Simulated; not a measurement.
**Ba2HN: a short molecular-dynamics run**

What does Ba2HN do over 20 steps of 0.5 fs under a Nosé-Hoover thermostat at 600 K? The cell is a distorted structure of 4 atoms, taken as it stands, without a relaxation.

All numbers below are computed with an electronic-structure code (DFT PBE, plane waves, PAW, scalar-relativistic, no spin polarisation).

The cell holds 4 atoms (Ba2HN): a = 4.042 Å, b = 3.994 Å, c = 7.231 Å, α = 109.18°, β = 88.22°, γ = 119.54°.

As a file:

```
N Ba H
1.0
     4.04082    0.03082    0.07722
    -1.99372    3.45942   -0.11146
     0.11323   -2.45928    6.79919
N Ba H
1 2 1
Direct
  0.51980 0.00584 0.50555
  0.24162 0.47214 0.73052
  0.76399 0.53853 0.28138
  0.00208 0.98935 0.99819
```

The structure above is the start of the run; the results belong to its end.

```
                              quantity                          value
                                length             20 steps of 0.5 fs
      temperature, first and last step                  600 and 486 K
              temperature, second half  mean 528 K, from 486 to 567 K
         potential energy, second half     +7 meV/atom from the start
largest change of the conserved energy                  0.00 meV/atom
 mean square displacement, second half  H 0.089, N 0.006, Ba 0.000 Å²
```

In words: Against a set 600 K the second half averages 528 K, going from 567 to 486 K over that half. The conserved energy strays from its start by at most 0.00 meV/atom, under 0.1 % of the mean kinetic energy, so a step of 0.5 fs is short enough over this time. The farthest move is 0.38 Å, against a mean nearest distance of 2.7 Å at the start: no atom has changed site so far. A run of 10 fs with 4 atoms shows the motion but fixes no equilibrium value. The nuclei move classically, without zero-point motion, which matters most for hydrogen. The k-mesh is coarse.

Q: Write an input and a launch command for the first run that leads to these results.

One input that does so (others would too):

Input file input.yaml:

```yaml
crystal:
  lattice:
    - [4.040818, 0.030822, 0.07722]
    - [-1.993716, 3.45942, -0.111461]
    - [0.113225, -2.459281, 6.799193]
  atoms:
    - { symbol: "N", position: [0.519795, 0.005844, 0.505555] }
    - { symbol: Ba, position: [0.24162, 0.472142, 0.730524] }
    - { symbol: Ba, position: [0.763991, 0.538533, 0.281378] }
    - { symbol: H, position: [0.002076, 0.989355, 0.998189] }
kpoints:
  mp_grid: { grid: [4, 5, 2] }
magnetization:
  spin_polarized: false
scf:
  occupations: { method: fermi_dirac, width: 0.05 }
hamiltonian:
  pseudopotentials: { kind: paw }
  xc: pbe
basis:
  ecutwfc: 420
md:
  timestep: 0.5
  n_steps: 20
  ensemble: nvt_nose_hoover
  temperature: 600.0
  initial_velocities: maxwell_boltzmann
  seed: 669560
```

Run with:

```bash
> dft run input.yaml --threads 2 --pin off --max-ram 2560MiB --backend cpu --events-out ev --progress --plain --runs-dir out
```

Cost: the run behind this (4 atoms in its input) took 40 s on 2 threads of Arm Neoverse N1, with a peak memory of 0.39 GiB. The host was shared with other jobs. The program was a development build.
